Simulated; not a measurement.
# LaSe (rocksalt): a single-point run

The task is a single-point run on LaSe (rocksalt). The structure is shown as the input types it.

Method: DFT PBE, spin-orbit coupling, plane waves, PAW.

2 further runs of the same task are left out: 2 set aside as unsound or not needed.

## (1) The starting structure

Symmetry: Fm-3m, No. 225, cubic system. Conventional cell: a = 6.106 Å, b = 6.106 Å, c = 6.106 Å, α = 90.00°, β = 90.00°, γ = 90.00°. Around La (site symmetry m-3m) lie 6 Se at 3.05 Å. Se (site symmetry m-3m) is surrounded by 6 La at 3.05 Å.

Structure file:

```cif
data_structure
_symmetry_space_group_name_H-M 'P 1'
_symmetry_Int_Tables_number 1
_cell_length_a 4.3175
_cell_length_b 4.3175
_cell_length_c 4.3175
_cell_angle_alpha 60.000
_cell_angle_beta 60.000
_cell_angle_gamma 60.000
_cell_volume 56.91
loop_
_atom_site_label
_atom_site_type_symbol
_atom_site_fract_x
_atom_site_fract_y
_atom_site_fract_z
_atom_site_occupancy
La1 La 0.50000 0.50000 0.50000 1
Se1 Se 0.00000 0.00000 0.00000 1
```

## (2) The calculation

Input file input.yaml:

```yaml
crystal:
  lattice:
    - [0.0, 3.0529515194, 3.0529515194]
    - [3.0529515194, 0.0, 3.0529515194]
    - [3.0529515194, 3.0529515194, 0.0]
  atoms:
    - { symbol: La, position: [0.5, 0.5, 0.5] }
    - { symbol: Se, position: [0.0, 0.0, 0.0] }
basis:
  ecutwfc: 420
  ecutrho_ratio: 4
kpoints:
  mp_grid: { grid: [10, 10, 10] }
hamiltonian:
  xc: pbe
scf:
  occupations: { method: gaussian, width: 0.05 }
  mixing: { algorithm: anderson, beta: 0.005, ndim: 1 }
  max_iter: 75
output:
  forces: true
  stress: true
magnetization:
  noncollinear: true
  spin_orbit: true
```

Launch:

```bash
> dft run input.yaml --threads 4 --pin off --max-ram 8192MiB --backend cpu --events-out ev --progress --plain --runs-dir out
```

**Question.** How will this run end, and is anything wrong with its input?

This run ends as converged. Convergence says nothing about whether the input makes sense.

The suspect setting: scf.mixing.algorithm is anderson; scf.mixing.beta is 0.005; scf.mixing.ndim is 1. The risk: mixing too weak. The residual crept for many cycles and then fell at once, which so weak a step can't do by itself: the program changed its mixing. Several mixing settings were changed at once, so this run can't tell how much each is to blame.

The test: delete scf.mixing.algorithm, scf.mixing.beta and scf.mixing.ndim (the default then holds).

Run time: one of the runs behind this, the PBE single point with spin-orbit coupling (2 atoms in its input), needed 12 s of wall time on 4 threads of AMD EPYC (Zen 3), with a peak memory of 0.71 GiB. The host was shared with other jobs. The program was a development build.
